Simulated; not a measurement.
Input

```yaml
crystal:
  lattice:
    - [2.6219325173, 0.0, 0.0]
    - [-1.3109662586, 2.270660167, 0.0]
    - [0.0, 0.0, 9.1671055759]
  atoms:
    - { symbol: V, position: [0.0, 0.0, 1.0] }
    - { symbol: V, position: [1.0, 0.0, 0.5] }
    - { symbol: V, position: [0.3333333333, 0.6666666667, 0.25] }
    - { symbol: V, position: [0.6666666667, 0.3333333333, 0.75] }
hamiltonian:
  xc: rpbe
  pseudopotentials:
    kind: paw
    paw:
      V: "pseudopotentials/V.paw"
basis:
  ecutwfc: 420
  fft_grid_basis: typed
kpoints:
  mp_grid: { grid: [15, 15, 4], shift: [0, 0, 0] }
magnetization:
  spin_polarized: false
scf:
  occupations: { method: fermi_dirac, width: 0.1 }
  lower_state_search: "off"
output:
  stress: true
  write_density: true
  write_potential: true
  elf: true
  volumetric_format: npy
```

Output

```
Engine: dft, x86_64-unknown-linux-gnu
Pseudopotentials: kind: paw
Pseudopotential: V, paw, valence charge 13, recommended cutoff 420 eV (normal) 
Functional definition: RPBE
  parameter kappa = 0.804
  parameter beta = 0.06672455060314922
  exchange = rpbe_x(kappa = kappa, mu = beta*pi^2/3)
  correlation = pbe_c(beta = beta)
Crystal: 4 atoms, lattice volume = 54.577 Å³
Basis set: ecut = 420 eV, 1081 PW (Γ)
Bands: 32, of which v1, the nominal top of the filled ones, is band 26 counted from 1 (25 counted from 0)
Symmetry: 24 space group operations
Space group: P63/mmc (ITA 194), of the structure as read, at distance tolerance 3.8e-5 Å
k-points: 81 of 900
Non-local potential: V, projectors of the file, l = 0: 3, l = 1: 2, l = 2: 3, l = 3: 1
PAW form: soft (Blöchl's): semilocal exchange-correlation on the pseudo side does not see the compensation charge
PAW frozen core: V, regenerated for the run's functional, and the local potential with it (the file was generated under x = pbe(κ = 0.804, μ = 0.2195149727645171), c = pbe(β = 0.06672455060314922))
PAW one-centre angular grid: V, 590 points (default); XC on 64 Gauss nodes
Initial density: superposition of atomic densities (neutral atoms: chi_scale 0, normalization atom), corrected by the library's trained network
Initial wavefunctions: pseudopotential atomic-orbital guess
Functional: x = rpbe, c = pbe(β = 0.06672455060314922)
SCF iter   1: F=—  HF=-11666.456415 eV  |F-HF|=—  |Δ(HF+E_count)|=         —  Δρ=1.04e-2  dr2=1.06e-1  ethr=1.77e-3  ⟨swp⟩=4.0  Hψ=17346  notcnv=0  defer=1
automatic band count: the SCF goes on with 38 bands, as 32 were too few: the levels above may hold too much charge
SCF iter   2: F=—  HF=-11666.455461 eV  |F-HF|=—  |Δ(HF+E_count)|=   9.54e-4  Δρ=8.83e-3  dr2=8.31e-2  ethr=2.05e-4  ⟨swp⟩=1.0  Hψ=3729  notcnv=0
SCF iter   3: F=—  HF=-11666.452345 eV  |F-HF|=—  |Δ(HF+E_count)|=   3.12e-3  Δρ=2.34e-3  dr2=5.01e-3  ethr=1.60e-4  ⟨swp⟩=1.0  Hψ=3052  notcnv=0
SCF iter   4: F=—  HF=-11666.451949 eV  |F-HF|=—  |Δ(HF+E_count)|=   3.96e-4  Δρ=4.66e-4  dr2=6.52e-5  ethr=9.63e-6  ⟨swp⟩=2.2  Hψ=3679  notcnv=0
SCF iter   5: F=—  HF=-11666.451956 eV  |F-HF|=—  |Δ(HF+E_count)|=   7.07e-6  Δρ=7.03e-5  dr2=2.43e-6  ethr=1.25e-7  ⟨swp⟩=3.0  Hψ=5589  notcnv=0
SCF iter   6: F=—  HF=-11666.451956 eV  |F-HF|=—  |Δ(HF+E_count)|=   1.00e-7  Δρ=2.84e-5  dr2=8.85e-7  ethr=4.68e-9  ⟨swp⟩=2.8  Hψ=5567  notcnv=0
SCF iter   7: F=-11666.451956 eV  HF=-11666.451956 eV  |F-HF|=2.02e-8  |Δ(HF+E_count)|=   8.16e-8  Δρ=8.41e-6  dr2=2.87e-8  ethr=1.92e-10  ⟨swp⟩=5.8  Hψ=14371  notcnv=0
SCF 1 converged in 7 iterations: F = -11666.451956 eV  dr2 = 2.87e-8
SCF converged after 7 iterations
Free energy (F): -11666.451956 eV
Harris-Foulkes:  -11666.451956 eV  (|F-HF|=2.02e-8)
Internal energy: -11666.241637 eV  (E = F + TS)
E sigma→0 (E₀):  -11666.346796 eV
Entropy (-TS):   -0.210320 eV (-52.580 meV/atom)
Fermi energy:    16.727422 eV
--- Per-component energies (eV) ---
  E_band       = -585.661771
  E_kinetic    = 1345.374802
  E_local      = -3616.903136  (includes V_loc(G=0)·N_el)
  E_nonlocal   = -186.479322
  E_hartree    = 1661.219348
  E_xc         = -522.556021
  E_vxc        = -661.327139  (∫ρ·V_xc dr)
  E_paw        = -4467.919949  (= ΣΔE_a)
  E_vpaw       = -788.772726  (= ΣTr[D̂ρ^β])
  E_aug_tail   = 0.001065  (compensation charges beyond the density's cutoff)
  E_ewald      = -5878.771018
  E_core_change = -0.207406  (= ΣΔE_core)
  E_smearing   = -0.210320  (= −TS)
  E_closure    = 0.000000  (closes the sum)
  Σ components = -11666.451956   (vs F -11666.451956, Δ=0.00e0)
--- Stress (GPa, compression-positive) ---
        7.230829       0.000000       0.000000
       -0.000000       7.230829       0.000000
        0.000000       0.000000       7.316616
  P = ⅓ Tr σ = 7.2594 GPa (72.594 kbar)
--- Band table (eV; the first three rows and the last of 81) ---
  k-point 0: bands = ["-47.4230", "-47.3769", "-47.3291", "-47.2822", "-21.4812", "-21.1313", "-21.1107", "-20.7481", "-20.7162", "-20.7162", "-20.6978", "-20.6978", "-20.6413", "-20.6413", "-20.6227", "-20.6227", "9.8272", "11.6918", "11.6953", "13.2927", "15.8490", "15.8516", "16.3932", "16.8343", "16.9510", "16.9510", "17.0078", "17.0078", "17.2333", "17.2333", "17.3019", "17.3019", "18.5667", "18.5667", "19.0251", "19.0251", "19.2379", "19.2379"]
  k-point 1: bands = ["-47.4183", "-47.3878", "-47.3181", "-47.2870", "-21.4543", "-21.2606", "-20.9795", "-20.7769", "-20.7140", "-20.7140", "-20.7012", "-20.7012", "-20.6379", "-20.6379", "-20.6250", "-20.6250", "9.9611", "10.9542", "12.4263", "13.2249", "15.8649", "15.9976", "16.3372", "16.6022", "16.9728", "16.9728", "17.0210", "17.0210", "17.2137", "17.2137", "17.2708", "17.2708", "18.6215", "18.6215", "18.9158", "18.9158", "19.3630", "19.3630"]
  k-point 2: bands = ["-47.4054", "-47.4054", "-47.3002", "-47.3002", "-21.3771", "-21.3771", "-20.8586", "-20.8586", "-20.7081", "-20.7081", "-20.7081", "-20.7081", "-20.6309", "-20.6309", "-20.6309", "-20.6309", "10.3501", "10.3501", "12.9638", "12.9638", "16.1495", "16.1495", "16.1888", "16.1888", "17.0164", "17.0164", "17.0164", "17.0164", "17.2150", "17.2150", "17.2150", "17.2150", "18.7555", "18.7555", "18.7555", "18.7555", "19.5513", "19.5513"]
  k-point 80: bands = ["-47.2087", "-47.2087", "-47.1606", "-47.1606", "-21.3358", "-21.3358", "-21.2656", "-21.2656", "-21.2539", "-21.2539", "-21.1702", "-21.1702", "-20.9188", "-20.9188", "-20.9075", "-20.9075", "14.6706", "14.6706", "15.1098", "15.1098", "15.1104", "15.1104", "15.1530", "15.1530", "16.1848", "16.1848", "16.2369", "16.2369", "17.6768", "17.6768", "18.3324", "18.3324", "19.4712", "19.4712", "19.6490", "19.6490", "24.1954", "24.1954"]
```

Launched by

```sh
dft run input.yaml --threads 2 --pin off --max-ram 5120MiB --backend cpu --events-out ev --progress --plain --runs-dir out
```

On 2 threads of AMD EPYC 9R45 96-Core Processor (Zen 5) (shared host) this took about 2.3 s of wall time and 4.3 s of CPU time.
